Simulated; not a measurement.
Two states of NbTeAu

```
Au Nb Te
1.0
     2.14366    3.83305    0.05753
    -2.03220    3.76870   -0.02868
     0.18080    0.03493    8.74832
Au Nb Te
2 2 2
Direct
  0.35117 0.30427 0.23538
  0.65260 0.64599 0.74392
  0.95828 0.07716 0.99405
  0.98616 0.96890 0.50869
  0.34355 0.32388 0.77947
  0.60608 0.69007 0.26594
```

Single point with HSE06. Cutoff 420 eV, PAW datasets, 5×5×2 Γ-centred k mesh, gaussian filling (width 0.0762 eV).

State A: Nb3 up, Nb4 down (collinear spin). State B: Nb3 up, Nb4 up (collinear spin).

Problem. Compare the two self-consistent states.

Solution. State A is lower by 15.7 meV an atom at zero smearing.

```
state  free energy (meV/atom)  largest moment in a small sphere (μB)  net moment (μB/cell)  gap on mesh (eV)  pressure (GPa)  largest force (eV/Å)
    A                     0.0                                   2.26                  0.01             metal             9.3                  4.97
    B                    15.5                                   1.97                  4.85             metal             7.9                  5.00
```

Origin: a cell with some sites substituted, so it need not be a known compound. Caveats: the k mesh is coarse if the cell is a metal; atoms or cell far from equilibrium; the exchange threshold is loose for a stress; the SCF threshold is loose for a stress.

Time and hardware: of two timed runs behind this (inputs of 6 atoms), the shorter took 11 min of wall time and the longer 13 min, on 2 threads (processor not recorded). The program was a development build.
